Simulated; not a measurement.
These are results of an electronic-structure code, DFT PBE, scalar-relativistic, plane waves, PAW, not measurements. All cells share a 420 eV cutoff and Γ-centred k meshes spaced about 0.3 Å⁻¹ or finer (0.25 for metals, 2π included). Collinear spin in cells that started with moments and kept them past the coarse steps, no spin elsewhere.

All energies are static (0 K, no zero-point motion). All come from trial cells, and lower structures may exist.

**Question.** These unrelaxed guesses for Ta4NiO11 are each relaxed within their symmetry. Order them by the energy at which they end, lowest first.
A.

```
Ta Ni O
1.0
     5.43149    0.00000    0.00000
     0.00000    5.54853    0.00000
    -0.00821    0.00000    5.48375
Ta Ni O
4 1 11
Cartesian
  0.8397 2.7743 4.6225
  4.5836 2.7743 0.8612
  1.8516 0.0000 1.9328
  3.5717 0.0000 3.5509
  2.7157 0.0000 0.0000
  1.9001 4.2372 3.6210
  3.5231 4.2372 1.8628
  0.8354 1.4084 0.8170
  4.5879 1.4084 4.6667
  3.5231 1.3113 1.8628
  1.9001 1.3113 3.6210
  4.5879 4.1401 4.6667
  0.8354 4.1401 0.8170
  -0.0041 2.7743 2.7419
  -0.0041 0.0000 2.7419
  2.7157 2.7743 0.0000
```

B.

```
Ta Ni O
1.0
     4.91234    0.00000    0.00000
    -0.00229    5.20411    0.00000
    -0.01640   -0.55670    7.03983
Ta Ni O
4 1 11
Direct
  0.49013 0.49897 0.48333
  0.49560 0.49976 0.00937
  0.99885 0.99884 0.50131
  0.00118 0.00013 0.99942
  0.40924 0.50366 0.25120
  0.12432 0.00153 0.25007
  0.18422 0.31297 0.55937
  0.18818 0.68190 0.94295
  0.31105 0.18179 0.93854
  0.31123 0.80946 0.56228
  0.60018 0.50131 0.74829
  0.68523 0.18692 0.44328
  0.69182 0.81923 0.05970
  0.81581 0.31948 0.05302
  0.81738 0.68418 0.44650
  0.87558 0.99984 0.75138
```

**Answer.** B (ends in P1, 0 meV/atom), A (ends in P2/m, 127 meV/atom).

Spin–orbit coupling, which can matter for Ta, is left out. No Hubbard U is applied to the 3d shell of Ni. Another magnetic order may lie lower. Trial moments died out on the coarse mesh in P2/m; another magnetic start might hold. Cells relaxed within their symmetry can be saddle points. Some types were kept out of the candidates beforehand, so the set may lack a known form.

Run times: 4 of the runs behind this (PBE cell relaxation; inputs of 16 atoms) took 93 s to 23 min of wall time each, on 1 to 16 threads of Intel Xeon Platinum 8259CL (Skylake/Cascade Lake). Launch command of the longest: `dft run input.yaml --threads 1 --pin off --max-ram 2816MiB --backend cpu --events-out ev --progress --plain --runs-dir out`. The hosts were shared, and the program was a development build.
